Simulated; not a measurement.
## CdCl2-type CeTe2

Level of theory: DFT, PBE, scalar-relativistic, no spin polarisation; plane waves to 420 eV with PAW datasets, Γ-centred 10×10×10 mesh, 0.05 eV Gaussian smearing. The datasets are the program's generated set soft_2.

```
CELL_PARAMETERS angstrom
2.26254 1.30628 7.01444
-2.26254 1.30628 7.01444
0.00000 -2.61256 7.01444
ATOMIC_POSITIONS crystal
Ce 0.00000 0.00000 0.00000
Te 0.25440 0.25440 0.25440
Te 0.74560 0.74560 0.74560
```

The start was a prototype's sites filled with these elements, not a measured cell.

The cell above was scaled in volume, and shape and atoms were relaxed at each volume within its symmetry. Energies are counted from the cell above.

Cell and atoms are those of this level's equilibrium.

```csv
V (Å³/atom),ΔE (meV/atom),P (GPa),gap on the mesh (eV)
39.18,2.7,0.47,0.53
39.80,1.3,0.29,0.54
40.63,0.4,0.16,0.56
41.46,0.0,0.00,0.57
42.29,0.2,-0.13,0.58
43.12,0.7,-0.12,0.60
44.36,1.6,-0.14,0.62
45.61,2.6,-0.14,0.64
```

Task: Can a bulk modulus be trusted from these points?

Result: No. The energies are smooth (scatter 0.04 meV/atom), but the pressures don't fall steadily as the cell grows, and the fit's B0′ of 19.1 is out of the usual range: the curve is too flat or too lopsided over this range, as for soft or weakly bound crystals, and a third-order form can't fix it.

These numbers lack spin–orbit coupling. The structure is built of weakly bound layers, and this functional has no dispersion term, so their spacing and all that hangs on it (volume, the soft elastic constants, low modes, dielectric constants) are poorly given.

Wall-clock times with 3 atoms in the input, where recorded: PBE single point, 75 s; PBE fixed-volume relaxation (7 runs), 59 s to 1.7 min each. They ran on 2 threads of Arm Neoverse V1. Launch command: `dft run input.yaml --threads 2 --pin off --max-ram 2662MiB --backend cpu --events-out ev --progress --plain --runs-dir out`. Each time covers all that its run computed. The hosts were shared, so the times are rough. The program was a development build.
